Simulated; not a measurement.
## Is this structure of In₂GaAs₂ stable?

Atoms and cell were relaxed at zero pressure (-2.5 % in volume from the start). The relaxed cell:

```
Ga In As
1.0
     1.99902    3.46241    0.00000
    -1.99902    3.46241    0.00000
     0.00000   -2.30827    8.44855
Ga In As
1 2 2
Cartesian
  0.0000 2.3083 4.2243
  0.0000 4.6165 1.1272
  0.0000 0.0000 7.3214
  0.0000 0.0000 2.7452
  0.0000 4.6165 5.7034
```

Space group R-3m (No. 166); conventional cell a = 3.998 Å, b = 3.998 Å, c = 25.346 Å, α = 90.00°, β = 90.00°, γ = 120.00°.

Computed with plane-wave PAW DFT: PBE, 420 eV cutoff, 6×6×6 Γ-centred mesh, fermi-dirac occupations of width 0.100 eV. Spin: none; no U, no spin-orbit coupling.

Problem. What is its formation energy?

Solution. -0.037 eV an atom at 0 K against the elements' lowest computed crystals and the free molecules of gases, with no empirical correction.

Problem. Does it lie on the convex hull?

Solution. Among the phases that we computed and relaxed alike, the lowest mixture with other formulas is 20 % In + 40 % GaAs + 40 % InAs (shares of atoms). The cell lies 202 meV an atom above it, so it would gain by splitting into them.

The start was: a known structure type with other elements put in, at an estimated volume. An invented cell need not be a known compound.

Caveats: differences under 20 meV an atom lie within the error of meshes and cutoff; the relaxation keeps the start's symmetry, so a distorted cell may lie lower; the k mesh is coarse if the cell is a metal.

The run behind this (5 atoms in its input) took 89 s of wall time on 2 threads (processor not recorded). Command: `dft run input.yaml --threads 2 --pin off --max-ram 2560MiB --backend cpu --events-out ev --progress --plain --runs-dir out`. The program was a development build.
